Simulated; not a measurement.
## Which arrangement of a defect in diamond is lowest?

Calculated with an electronic-structure code (density functional theory, PAW, plane waves); no spin–orbit coupling unless a column names it. Supercell C62Nb, charge +1, a = 7.108 Å, b = 7.108 Å, c = 7.108 Å, α = 90.00°, β = 90.00°, γ = 90.00°, the single k point (¼, ¼, ¼) without its symmetry partners. All starts hold the same atoms, so total energies compare directly. Each was relaxed with PBEsol in a fixed cell; other functionals are single points on PBEsol atoms.

Starts (places in fractions of the cell):
- start 1: Nb started on a C site and a C vacancy, 2.95 Å apart on the ideal sites at (0.500, 0.500, 0.500; 0.125, 0.625, 0.625)
- start 2: Nb started on a C site and a C vacancy, 6.16 Å apart on the ideal sites at (0.500, 0.500, 0.500; 0.000, 0.000, 0.000)
- start 3: Nb started on a C site and a C vacancy, 2.51 Å apart on the ideal sites at (0.500, 0.500, 0.500; 0.250, 0.250, 0.500)
- start 4: Nb started on a C site and a C vacancy, 1.54 Å apart on the ideal sites at (0.500, 0.500, 0.500; 0.625, 0.625, 0.625)

Which start is likely to end lowest, and by about how much?

PBEsol: start 4, by 3.98 eV over the next; r²SCAN: start 4, by 4.32 eV over the next.

```tsv
start	PBEsol energy above the lowest (eV)	r²SCAN energy above the lowest (eV)	moment (μB; PBEsol, r²SCAN)	nearest atoms at the end (Å)
start 1	8.32	8.29	2.0; 2.0	C 1.83, C 1.83, C 1.86, C 2.11
start 2	8.55	8.48	0.0 (absolute 2.4); 2.0	C 1.84, C 1.84, C 1.84, C 2.11
start 3	3.98	4.32	0 (no spin)	C 1.86, C 1.91, C 1.91, C 2.15
start 4	0.00	0.00	0 (no spin)	C 1.97, C 1.97, C 1.99, C 2.16
```

The functionals agree on the lowest. By r²SCAN the Boltzmann weight of the second against the lowest is about 2e-22 at 1000 K, before site counts and vibrations. By r²SCAN, against the pair started farthest apart (start 2), the nearest (start 4) lies 8.48 eV lower; the far pair isn't yet free of its partner and images. Start 3, start 4 ran without spin and the others with it, so the order mixes two treatments.

Nearest atoms count from the first placed atom, else from the first vacant site. Each end is a point of small forces, not tested as a minimum, and a lower structure may exist that no start reached.

Timing: 8 timed runs behind this (inputs of 63 atoms) needed 5.3 to 45 s of wall time each (median 30 s), on 2 to 7 threads of AMD EPYC 7R13 or Arm Neoverse V2, plus one NVIDIA H100 GPU for 4 of the runs. Among them: r2SCAN single point (4 runs), 5.3 to 30 s each on 2 to 7 threads, plus one NVIDIA H100 GPU for 2 of the runs; PBEsol relaxation (2 runs), 14 to 32 s each on one NVIDIA H100 GPU, with 2 threads. Launch command of the longest: `dft run in.yaml --threads 7 --pin off --max-ram 13300MiB --runs-dir r --events-out ev --progress --plain`. The times give a sense of scale, and aren't a controlled comparison. The hosts were shared with other jobs. The program was a development build.
